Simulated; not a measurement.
Input and command of a calculation (plane waves; scalar-relativistic PAW potentials unless the input names others):

```yaml
crystal:
  lattice:
    - [4.2462061895, 0.0, 0.0]
    - [-2.1231030947, 3.6773224298, 0.0]
    - [0.0, 0.0, 32.0]
  atoms:
    - { symbol: La, position: [0.0, 0.0, 0.5], spin: 0.39 }
    - { symbol: Br, position: [0.3333333333, 0.6666666667, 0.5582710621] }
    - { symbol: Br, position: [0.3333333333, 0.6666666667, 0.4417289379] }
  periodic: [true, true, false]
basis:
  ecutwfc: 420
kpoints:
  mp_grid: { grid: [12, 12, 1] }
hamiltonian:
  xc: pbe
  dispersion: d3bj
scf:
  occupations: { method: gaussian, width: 0.02 }
  lower_state_search: "off"
  max_iter: 60
output:
  forces: true
  eigenvalues: true
  stress: true
magnetization:
  spin_polarized: true
ENCUT: 400
```

```bash
dft run input.yaml --threads 4 --pin off --max-ram 10240MiB --backend cpu --events-out ev --progress --plain --runs-dir out
```

Abridged log:
```
Error: YAML parse error: error: line 28 column 1: unknown field `ENCUT`, expected one of crystal, accuracy, basis, kpoints, hamiltonian, magnetization, projection, total_charge, correlation, batch, efield, external_charges, scf, relax, neb, saddle, md, ramp, phonons, dielectric, real_time, elastic, magnetic_configurations, gw, evaluate, workflow, output, checkpoint, execution
  --> <input>:28:1
   |
26 | magnetization:
27 |   spin_polarized: true
28 | ENCUT: 400
   | ^ unknown field `ENCUT`, expected one of crystal, accuracy, basis, kpoints, hamiltonian, magnetization, projection, total_charge, correlation, batch, efield, external_charges, scf, relax, neb, saddle, md, ramp, phonons, dielectric, real_time, elastic, magnetic_configurations, gw, evaluate, workflow, output, checkpoint, execution
```

What is wrong with this input?

The fault is a keyword of another program (ENCUT: left out → 400). The program refused the input. A reference run of the same geometry without this change converged with largest force 0.003 eV/Å, gap on the mesh 0.69 eV.
